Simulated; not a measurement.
Start of a relaxation of Sc2Ga3N5:

```cif
data_structure
_symmetry_space_group_name_H-M 'P 1'
_symmetry_Int_Tables_number 1
_cell_length_a 14.1853
_cell_length_b 14.1853
_cell_length_c 14.1853
_cell_angle_alpha 13.931
_cell_angle_beta 13.931
_cell_angle_gamma 13.931
_cell_volume 143.98
loop_
_atom_site_label
_atom_site_type_symbol
_atom_site_fract_x
_atom_site_fract_y
_atom_site_fract_z
_atom_site_occupancy
Sc1 Sc 0.20000 0.20000 0.20000 1
Sc2 Sc 0.80000 0.80000 0.80000 1
Ga1 Ga 0.00000 0.00000 0.00000 1
Ga2 Ga 0.60000 0.60000 0.60000 1
Ga3 Ga 0.40000 0.40000 0.40000 1
N1 N 0.30000 0.30000 0.30000 1
N2 N 0.90000 0.90000 0.90000 1
N3 N 0.50000 0.50000 0.50000 1
N4 N 0.10000 0.10000 0.10000 1
N5 N 0.70000 0.70000 0.70000 1
```

All numbers below come from an electronic-structure code, DFT PBE, scalar-relativistic, plane waves, PAW. Cutoff 420 eV, Gaussian smearing, Γ-centred meshes. Cell and atoms relax first on a coarse mesh and then on a converged one. In between, the cell is made exact in the group found at 0.06 Å. The steps can't lower the symmetry of their start. No spin polarisation in the relaxation; trial moments died out in a coarse test.

A guess keeps its type if space group and coordination stay and the shape of the cell changes little (axis ratios within about 15 %, angles within 6°); the volume may change.

Question: Does this structure survive the relaxation?

Answer: It keeps its type. The symmetry stays R-3m (No. 166). The volume per atom shrinks by 27.4 %, from 14.4 to 10.4 Å³. The shortest distance goes from 2.43 Å (Ga–N and Sc–N) to 2.15 Å (Ga–N). The ratio c/a of the conventional cell changes by a factor of 0.99. Counting neighbours within 15 % of an atom's shortest distance, the start has Ga 6, N 6, Sc 6 and the end Ga 6, N 6, Sc 6.

The last run used a 12×12×12 mesh for its 10-atom cell and Gaussian smearing of 0.02 eV. Symmetry constrained the relaxation, so the result can be a saddle point.

Wall-clock times with 10 atoms in the input, where recorded: PBE single point (2 runs), 4.2 to 14 s each; PBE cell relaxation (2 runs), 33 to 57 s each. They ran on 4 threads of Intel Xeon Platinum 8259CL (Skylake/Cascade Lake). Launch command: `dft run input.yaml --threads 4 --pin off --max-ram 8192MiB --backend cpu --events-out ev --progress --plain --runs-dir out`. Each time covers all that its run computed. The hosts were shared with other jobs. The program was a development build.
